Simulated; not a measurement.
NaFeO2-type KEuS₂

Level of theory: DFT, PBE+U (U_eff = 6 eV on Eu 4f), scalar-relativistic, collinear spin; plane waves to 420 eV with PAW datasets, 8×8×8 k-mesh, Gaussian smearing of 0.05 eV; PAW files: the program's generated set soft_2.

```
K Eu S
1.0
     2.10124    1.21315    7.26343
    -2.10124    1.21315    7.26343
     0.00000   -2.42630    7.26343
K Eu S
1 1 2
Direct
  0.50000 0.50000 0.50000
  0.00000 0.00000 0.00000
  0.26590 0.26590 0.26590
  0.73410 0.73410 0.73410
```

The start was a prototype's sites filled with these elements; the Crystallography Open Database holds the compound in this structure.

Magnetic state: ferromagnetic, site spin moments Eu 6.24; S -0.15 μB.

Path: Γ–T–H2 | H0–L–Γ–S0 | S2–F–Γ, with Γ = (0.000, 0.000, 0.000), T = (0.500, 0.500, 0.500), H2 = (0.815, 0.185, 0.500), H0 = (0.500, -0.185, 0.185), L = (0.500, 0.000, 0.000), S0 = (0.343, -0.343, 0.000), S2 = (0.657, 0.000, 0.343), F = (0.500, 0.000, 0.500) in reciprocal vectors of the calculation's cell.

Q: Is it a metal or an insulator, and if it has a gap, where are the band edges on this path?

A: A semimetal or zero-gap crystal: the filled and empty bands only touch or barely overlap.

Bands as a text map, energy in eV from the Fermi level (dashes), each leg drawn with the same width, + spin up, o spin down, # both:
```
  2.86 |                      ++++                  +oooo+     
  2.57 |                                             ++++      
  2.29 |                                                       
  2.00 |                                                       
  1.71 |                                                       
  1.43 |                                                       
  1.14 |                                                       
  0.86 |                                                       
  0.57 |+++                         ++++++                  +++
  0.29 |   ++++++++++             ++      +++            +++   
  0.00 |+++++++++----+++++++++++++---+++++---++++++++++++---+++
 -0.29 |oooooooo#+                 +##oooo#                +ooo
 -0.57 |oooo    o####         ++++##+# o ###o        #######+oo
 -0.86 |++++o   o#+# #############  + +++  #+#########o ++  #++
 -1.14 |    +###+ o##########+##+   o     #+#########+++#+ #   
 -1.43 |      ooo#####    ##o########    o#o#+    ###########  
 -1.71 |######++#     #### o############################## ####
 -2.00 |         ##########+               #  ###         #    
 -2.29 |    +####   ##    ##     o###     # ##   ##       o#+  
 -2.57 |####o               #####+   #####         ##o  o#  o##
 -2.86 |                                             +##+      
 -3.14 |                                                       
 -3.43 |                                                       
 -3.71 |                                                       
 -4.00 |                                                       
 -4.29 |+++++++++++++++++++++++++++++++++++++++++++++++++++++++
 -4.57 |+++++++++++++++++++++++++++++++++++++++++++++++++++++++
 -4.86 |                                                       
        Γ      T      HH       L       Γ       SS      F      Γ
```

Formal charges K⁺, Eu³⁺, S²⁻ leave Eu³⁺ with an open 4f⁶ shell. The run still finds no gap: within 0.1 eV of the Fermi level the projected states are 70 % Eu 4f, 29 % S 3p.

Run time: 38 s on 2 threads of Intel(R) Xeon(R) 6975P-C (Granite Rapids), on a shared host, peak memory 1.4 GiB.

These numbers lack spin–orbit coupling. The run wasn't fully tested for a lower electronic state. Site moments are of spin, integrated over atomic spheres. For an f⁶ shell, the formal count of Eu here, Hund's rules give L = S = 3 and J = 0, a non-magnetic ion. Spin-polarised DFT, with or without U, favours a large spin moment instead, a known failure, so moments and magnetic energies here aren't predictions. The relaxed cell is 5 % larger in volume than the cell of this structure in the Crystallography Open Database (26.45 Å³/atom, 2014).
